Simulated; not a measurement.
**Structure search for RbHoBr4**

These are results of DFT PBE, scalar-relativistic, plane waves, PAW, and for the lanthanide a 4f-in-core norm-conserving potential, not measurements. All cells share a 690 eV cutoff and Γ-centred k meshes spaced at most about 0.3 Å⁻¹ (2π included). No spin polarisation.

Energies over the elements count from the elements' standard structures at the same level, with no fitted energy shifts. The references include crystalline Br.

All energies are static (0 K, no zero-point motion). Larger cells and other orderings weren't all tried, so the list isn't exhaustive. Kohn–Sham gaps at this level usually fall short of measured ones. The reference form of Br is held partly by dispersion forces, which this level lacks.

Invented guesses were relaxed alike, and ends that match in structure were merged. ΔE counts from the first row. Coordination counts Br atoms around Ho and Rb (those within 1.25 times the shortest such distance or 1.15 times the sum of covalent radii, 1.27 where that leaves under three; a plus sign parts nearer from farther groups; the shortest distance is added where it exceeds 1.18 times the sum of covalent radii). The ends were matched against large subsets of the Crystallography Open Database and the Materials Project, so a missing match doesn't prove that a structure is unreported.

```json
{"#": "1", "reached from": "RbAlF4 type (P4/mmm)", "type and space group": "P4/mmm (No. 123)", "atoms": "6", "Å³/atom": "46.2", "coordination": "Rb 8+8 from 4.3 Å, Ho 6", "ΔE (meV/atom)": "0", "gap on mesh (eV)": "3.25", "in databases": "no match", "checks": "imaginary modes at Γ (to 35i cm⁻¹)"}
{"#": "2", "reached from": "CePrO4 type (P4/mmm)", "type and space group": "P4/mmm (No. 123)", "atoms": "6", "Å³/atom": "34.4", "coordination": "Rb 8, Ho 8", "ΔE (meV/atom)": "43", "gap on mesh (eV)": "2.35", "in databases": "no match", "checks": "-"}
{"#": "3", "reached from": "random cell", "type and space group": "P6/mmm (No. 191)", "atoms": "6", "Å³/atom": "48.7", "coordination": "Rb 2, Ho 2+6", "ΔE (meV/atom)": "232", "gap on mesh (eV)": "0.85", "in databases": "no match", "checks": "-"}
{"#": "4", "reached from": "ZrTiB4 type (P6/mmm)", "type and space group": "P6/mmm (No. 191)", "atoms": "6", "Å³/atom": "32.4", "coordination": "Rb 12, Ho 12", "ΔE (meV/atom)": "780", "gap on mesh (eV)": "0.12", "in databases": "no match", "checks": "-"}
```

The lowest: Space group P4/mmm (No. 123), tetragonal, a = 5.527 Å, c = 9.080 Å. Rb is surrounded by 8 Br at 4.29 Å and 8 Br at 5.32 Å; Ho has 6 Br at 2.76 Å; Br on a site of symmetry 4mm is surrounded by 1 Ho at 2.76 Å, 1 Br at 3.56 Å, 4 Br at 3.91 Å and 4 Rb at 4.29 Å; around Br on a site of symmetry mmm lie 2 Ho at 2.76 Å. Its energy over the elements is −1.762 eV/atom. It lies below the elements, which doesn't yet make it stable against other compounds or structures. An observed structure of this formula, if there is one, may be missing.

```yaml
crystal:
  lattice:
    - [5.52709, 0.00000, 0.00000]
    - [0.00000, 5.52709, 0.00000]
    - [0.00000, 0.00000, 9.08015]
  atoms:
    - { symbol: Rb, position: [0.00000, 0.00000, 0.00000] }
    - { symbol: Ho, position: [0.50000, 0.50000, 0.50000] }
    - { symbol: Br, position: [0.50000, 0.50000, 0.80396] }
    - { symbol: Br, position: [0.50000, 0.50000, 0.19604] }
    - { symbol: Br, position: [0.50000, 0.00000, 0.50000] }
    - { symbol: Br, position: [0.00000, 0.50000, 0.50000] }
```

The second: Space group P4/mmm (No. 123), tetragonal, a = 5.012 Å, c = 8.218 Å. Rb is surrounded by 8 Br at 3.49 Å; around Ho lie 8 Br at 3.02 Å; Br is surrounded by 2 Ho at 3.02 Å, 5 Br at 3.36–3.54 Å and 2 Rb at 3.49 Å. Counting Br atoms around Ho and Rb, the first has Rb 8+8 from 4.3 Å, Ho 6 and the second has Rb 8, Ho 8. Cells relaxed within their symmetry can be saddle points. Some structure types and database cells were kept out of the candidates from the start, so a known form may be missing.

The lanthanide is trivalent by construction, without f bands, f moments or other valences. The reference runs of the other elements, and any phases without the lanthanide, used 420 eV, which shifts energies against them by under 10 meV/atom. The lanthanide's reference is the lowest of its hcp, dhcp and fcc cells.
